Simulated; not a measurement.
Molecular dynamics on a 2×2×2 supercell (16 atoms) of LuSb (zincblende), relaxed with r2SCAN. Forces come from PBE in a plane-wave code: Langevin thermostat and barostat (NPT), 200 K, steps of 3 fs. Spin polarisation is off, nuclei are classical, and the run is far too short for thermal averages. The structure comes from a prototype and may be hypothetical.

```yaml
crystal:
  lattice:
    - [0.0, 6.8040778196, 6.8040778196]
    - [6.8040778196, 0.0, 6.8040778196]
    - [6.8040778196, 6.8040778196, 0.0]
  atoms:
    - { symbol: Lu, position: [0.0, 0.0, 0.0] }
    - { symbol: Sb, position: [0.125, 0.125, 0.125] }
    - { symbol: Lu, position: [0.0, 0.0, 0.5] }
    - { symbol: Sb, position: [0.125, 0.125, 0.625] }
    - { symbol: Lu, position: [0.0, 0.5, 0.0] }
    - { symbol: Sb, position: [0.125, 0.625, 0.125] }
    - { symbol: Lu, position: [0.0, 0.5, 0.5] }
    - { symbol: Sb, position: [0.125, 0.625, 0.625] }
    - { symbol: Lu, position: [0.5, 0.0, 0.0] }
    - { symbol: Sb, position: [0.625, 0.125, 0.125] }
    - { symbol: Lu, position: [0.5, 0.0, 0.5] }
    - { symbol: Sb, position: [0.625, 0.125, 0.625] }
    - { symbol: Lu, position: [0.5, 0.5, 0.0] }
    - { symbol: Sb, position: [0.625, 0.625, 0.125] }
    - { symbol: Lu, position: [0.5, 0.5, 0.5] }
    - { symbol: Sb, position: [0.625, 0.625, 0.625] }
kpoints:
  mp_grid: { grid: [2, 2, 2] }
hamiltonian:
  xc: pbe
scf:
  occupations: { method: fermi_dirac, width: 0.02 }
md:
  ensemble: npt_langevin
  temperature: 200
  timestep: 3.0
  n_steps: 20
  initial_velocities: maxwell_boltzmann
  seed: 6937
```

Command: `dft run input.yaml --threads 4 --pin off --max-ram 3686MiB --backend cpu --events-out ev --progress --plain --runs-dir out`. It ended after 7.7 min on 4 threads of Intel(R) Xeon(R) Processor @ 2.50GHz (Skylake/Cascade Lake), on a shared host; peak host memory 3 GiB.

| step | t (fs) | T (K) | free energy F from step 0 (meV/atom) | kinetic energy (meV/atom) | pressure (GPa) | volume (Å³/atom) | largest force (eV/Å) |
| --- | --- | --- | --- | --- | --- | --- | --- |
| 0 | 0 | 188 | 0.0 | 24.2 | 0.76 | 39.37 | 0.00 |
| 1 | 3 | 193 | 0.0 | 24.9 | 0.75 | 39.39 | 0.07 |
| 2 | 6 | 187 | 0.1 | 24.2 | 0.69 | 39.44 | 0.14 |
| 3 | 9 | 199 | 0.3 | 25.7 | 0.62 | 39.51 | 0.21 |
| 4 | 12 | 203 | 0.8 | 26.3 | 0.55 | 39.59 | 0.27 |
| 5 | 15 | 207 | 1.4 | 26.8 | 0.48 | 39.67 | 0.32 |
| 6 | 18 | 176 | 2.1 | 22.8 | 0.38 | 39.76 | 0.37 |
| 7 | 21 | 176 | 2.9 | 22.7 | 0.29 | 39.86 | 0.40 |
| 8 | 24 | 163 | 3.9 | 21.1 | 0.19 | 39.97 | 0.43 |
| 9 | 27 | 171 | 5.0 | 22.2 | 0.09 | 40.08 | 0.47 |
| 10 | 30 | 144 | 6.2 | 18.7 | -0.02 | 40.20 | 0.53 |
| 11 | 33 | 147 | 7.4 | 19.0 | -0.13 | 40.32 | 0.58 |
| 12 | 36 | 137 | 8.8 | 17.7 | -0.24 | 40.44 | 0.62 |
| 13 | 39 | 138 | 10.3 | 17.8 | -0.32 | 40.53 | 0.67 |

The temperature starts at 188 K, is lowest at step 12 (137 K, 36 fs) and ends at 138 K. The thermostat hasn't had time to restore it. The job's limit cut the run after 13 of 20 steps.

Positions (Å) and forces (eV/Å) at step 13:
```
cell (Å): 0.000 6.870 6.870; 6.870 0.000 6.870; 6.870 6.870 0.000
Lu  -0.035   0.018   0.001     0.431  -0.229   0.113
Sb   1.749   1.710   1.670    -0.188   0.246   0.165
Lu   3.506   3.451   0.006    -0.408  -0.040  -0.180
Sb   5.185   5.131   1.713    -0.235   0.353   0.159
Lu   3.376  -0.046   3.422     0.316   0.300  -0.033
Sb   5.155   1.644   5.199    -0.422   0.402  -0.325
Lu   6.817   3.449   3.439     0.132  -0.417   0.164
Sb   8.579   5.131   5.092    -0.107  -0.100   0.495
Lu  -0.035   3.450   3.464     0.326  -0.134  -0.213
Sb   1.735   5.143   5.167    -0.096   0.206  -0.139
Lu   3.455   6.906   3.452     0.007  -0.104  -0.007
Sb   5.223   8.572   5.222    -0.164  -0.050  -0.176
Lu   3.378   3.427   6.899     0.496   0.029  -0.163
Sb   5.169   5.172   8.585    -0.226  -0.216   0.056
Lu   6.901   6.873   6.951     0.015  -0.379  -0.520
Sb   8.566   8.585   8.552     0.122   0.132   0.603
```
